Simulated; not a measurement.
## Calculated ¹⁴N nuclear quadrupole resonance for RbC2N3

Cell: a structure deposited in the COD, ions relaxed with PBE at fixed cell.

Space group Pbcm (No. 57); a = 8.5609, b = 6.6171, c = 7.6507 Å.

```
site  Wyckoff  site symmetry       x       y       z
  Rb       4c            2..  0.6821  0.2500  0.0000
  C5       4d            ..m  0.3172  0.2693  0.2500
  C9       4d            ..m  0.0660  0.1439  0.2500
 N13       4d            ..m  0.9286  0.1424  0.2500
 N17       4d            ..m  0.2175  0.1217  0.2500
 N21       4d            ..m  0.4203  0.3883  0.2500
```

One atom of each set is listed.

The numbers come from a DFT calculation (r2SCAN, plane waves and PAW, scalar-relativistic, 500 eV cutoff, Γ-centred 4×4×4 k-points, Fermi–Dirac smearing 0.02 eV).

¹⁴N: I = 1, Q = 20.44 mb (year-2017 value). Static lattice, zero field.

(1) Predict the zero-field ¹⁴N lines of each site.

Answers

(1) For I = 1 the lines are ν± = (3/4)|C_Q|(1 ± η/3) and ν₀ = |C_Q|η/2.

```csv
site,atoms,V_zz (10²¹ V/m²),C_Q (MHz),η,line frequencies (MHz)
N13,4,-3.93,-1.94,0.50,"0.485, 1.22, 1.70"
N17,4,8.13,4.02,0.41,"0.817, 2.61, 3.42"
N21,4,-3.43,-1.70,0.59,"0.504, 1.02, 1.52"
```

At N13 and N21 V_zz points along its bond to C (within 5°) in each case. At N17 V_zz runs parallel to the line that joins its two neighbours (within 1°).

The largest force is 0.9 eV/Å, so the atoms aren't at the calculated equilibrium and relaxing them would move these values. The database positions were far from equilibrium, so the relaxed structure may not be the compound's real one.

Hardware: 1 thread of Arm Neoverse V2 (aarch64; 8 cores open to the job, memory cap 3.0 GiB, no GPU), a shared host with a load of 0.5 a core. Wall time 3.4 min, CPU time 3.4 min, peak memory 1.8 GiB.
